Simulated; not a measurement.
**LiHO (distorted cell): one-shot GW input and result**

Computed with G0W0@r²SCAN, full frequency by contour deformation, hand-made PAW set.

Input:

```yaml
crystal:
  lattice:
    - [0.0, 2.1375, 2.1375]
    - [2.1375, 0.0, 2.1375]
    - [2.1375, 2.1375, 0.0]
  atoms:
    - { symbol: Li, position: [0, 0, 0] }
    - { symbol: O, position: [0.5, 0.52, 0.49] }
    - { symbol: H, position: [0.62, 0.64, 0.61] }
basis:
  precision: f64
  xc_grid: 2
kpoints:
  mp_grid: { grid: [3, 3, 3], shift: [0, 0, 0] }
hamiltonian:
  xc: r2scan
  dispersion: none
  pseudopotentials: { kind: paw, source: dft }
magnetization:
  spin_polarized: false
scf:
  lower_state_search: "off"
  max_iter: 200
  occupations: { method: fixed }
  convergence: { dr2_threshold: "1e-10 eV" }
output: {}
gw:
  n_empty_bands: 126
  ecut_chi: 200
  ecutfock_ratio: 2
  qp_bands: [v1, c1]
  screening: { model: contour_deformation }
```

Linearised quasiparticle energies, zero at the top filled Kohn-Sham level among these points. VB is the top filled band, CB the lowest empty one. The wave cutoff came out at 1050 eV.

| k | band | ε_KS (eV) | Σx − Vxc (eV) | Σc (eV) | Z | ε_QP (eV) |
| --- | --- | --- | --- | --- | --- | --- |
| Γ | VB | 0.00 | -5.25 | 3.39 | 0.81 | -1.51 |
| Γ | CB | 6.66 | 5.01 | -3.53 | 0.86 | 7.93 |

The gap (direct at Γ) opens from 6.66 eV to 9.45 eV.

Electronic (ion-clamped) dielectric constant on this mesh, from the head of the inverse dielectric matrix: 2.5.

The cell is a model at fixed atoms and needn't be the relaxed known crystal. The PAW or pseudopotential files were made with PBE. The mesh is coarse, so these are values at the stated settings, not converged ones. Band sums or response are cut, so the gap isn't at its basis limit. With r²SCAN or HSE06 the Kohn-Sham levels are generalised ones. So coarse a mesh can screen too much or too little, which moves the G0W0 correction either way.
